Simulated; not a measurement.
Free-standing sheet of MgBr2 (a trial structure of the 1H type):

```yaml
crystal:
  lattice:
    - [3.72400, 0.00000, 0.00000]
    - [-1.86200, 3.22508, 0.00000]
    - [0.00000, 0.00000, 32.00000]
  periodic: [true, true, false]
  atoms:
    - { symbol: Mg, position: [0.00000, 0.00000, 0.50000] }
    - { symbol: Br, position: [0.33333, 0.66667, 0.55223] }
    - { symbol: Br, position: [0.33333, 0.66667, 0.44777] }
```

All numbers below come from an electronic-structure code, DFT PBE+D3(BJ), scalar-relativistic, plane waves, PAW. Settings: cutoff 420 eV, Γ-centred mesh 9×9×1 on the computed 3-atom cell, Gaussian smearing of 0.02 eV; no spin polarisation. No periodic images along c.

Without a field its gap is 3.83 eV.

(1) An external electric field is applied along +c with the atoms held. How do the gap, the energy and the largest force respond?

Answers

(1)
```tsv
field (V/Å)	gap	ΔE (meV/cell)	largest force (eV/Å)
-0.20	3.82 eV	-6.3	0.104
+0.10	3.83 eV	-1.6	0.052
+0.20	3.82 eV	-6.3	0.104
+0.35	3.79 eV	-19.3	0.182
```

Cost: 5 timed runs behind this (PBE+D3(BJ) single point; inputs of 3 atoms) needed 13 to 49 s of wall time each (median 13 s), on one thread (processor not recorded). The program was a development build.
